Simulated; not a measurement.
Computed with an electronic-structure code, DFT PBE, scalar-relativistic, plane waves, PAW. All cells share a 420 eV cutoff and Γ-centred k meshes spaced about 0.3 Å⁻¹ or finer (0.25 for metals, 2π included). No spin polarisation in the final relaxations.

All energies are static (0 K, no zero-point motion). All come from trial cells, and lower structures may exist.

Question: Order these relaxed structures of B3Ru5 by energy, lowest first, with the energy over the lowest of them.
1.

```cif
data_structure
_symmetry_space_group_name_H-M 'P6_3/mcm'
_symmetry_Int_Tables_number 193
_cell_length_a 6.3037
_cell_length_b 6.3037
_cell_length_c 5.1075
_cell_angle_alpha 90.000
_cell_angle_beta 90.000
_cell_angle_gamma 120.000
_cell_volume 175.77
loop_
_atom_site_label
_atom_site_type_symbol
_atom_site_symmetry_multiplicity
_atom_site_Wyckoff_symbol
_atom_site_fract_x
_atom_site_fract_y
_atom_site_fract_z
_atom_site_occupancy
B1 B 6 g 0.00000 0.59836 0.25000 1
Ru1 Ru 6 g 0.75685 0.75685 0.25000 1
Ru2 Ru 4 d 0.66667 0.33333 0.50000 1
```

2.

```cif
data_structure
_symmetry_space_group_name_H-M 'P-6m2'
_symmetry_Int_Tables_number 187
_cell_length_a 2.8302
_cell_length_b 2.8302
_cell_length_c 12.8283
_cell_angle_alpha 90.000
_cell_angle_beta 90.000
_cell_angle_gamma 120.000
_cell_volume 88.99
loop_
_atom_site_label
_atom_site_type_symbol
_atom_site_symmetry_multiplicity
_atom_site_Wyckoff_symbol
_atom_site_fract_x
_atom_site_fract_y
_atom_site_fract_z
_atom_site_occupancy
B1 B 2 g 0.00000 0.00000 0.72645 1
B2 B 1 b 0.00000 0.00000 0.50000 1
Ru1 Ru 2 i 0.66667 0.33333 0.83419 1
Ru2 Ru 2 i 0.66667 0.33333 0.38814 1
Ru3 Ru 1 a 0.00000 0.00000 0.00000 1
```

3.

```cif
data_structure
_symmetry_space_group_name_H-M 'P-6m2'
_symmetry_Int_Tables_number 187
_cell_length_a 2.8093
_cell_length_b 2.8093
_cell_length_c 13.1067
_cell_angle_alpha 90.000
_cell_angle_beta 90.000
_cell_angle_gamma 120.000
_cell_volume 89.58
loop_
_atom_site_label
_atom_site_type_symbol
_atom_site_symmetry_multiplicity
_atom_site_Wyckoff_symbol
_atom_site_fract_x
_atom_site_fract_y
_atom_site_fract_z
_atom_site_occupancy
B1 B 1 b 0.00000 0.00000 0.50000 1
B2 B 2 g 0.00000 0.00000 0.11194 1
Ru1 Ru 2 i 0.66667 0.33333 0.39037 1
Ru2 Ru 1 c 0.33333 0.66667 0.00000 1
Ru3 Ru 2 h 0.33333 0.66667 0.78058 1
```

Answer: 2 (0 meV/atom), 3 (91 meV/atom), 1 (125 meV/atom). Forms: 2 P-6m2; 3 P-6m2; 1 P6_3/mcm. Counting B atoms around Ru (those within 1.25 times the shortest such distance or 1.15 times the sum of covalent radii; a plus sign parts nearer from farther groups; the shortest distance is added where it is long for a bond; a slash parts the counts of unlike sites): cell 2 has Ru 2 from 3.5 Å/3/6; cell 3 has Ru 3/6; cell 1 has Ru 3+2/6.

Cells relaxed within their symmetry can be saddle points. Some structure types and database cells were kept out of the candidates from the start, so a known form may be missing.

Timing: 6 of the runs behind this (PBE cell relaxation; inputs of 8 to 16 atoms) needed 37 s to 3 min of wall time each (median 1.7 min), on one thread of Intel Xeon at 2.7 GHz. Launch command: `dft run input.yaml --threads 1 --pin off --max-ram 2560MiB --backend cpu --events-out ev --progress --plain --runs-dir out`. The hosts were shared, and the program was a development build.
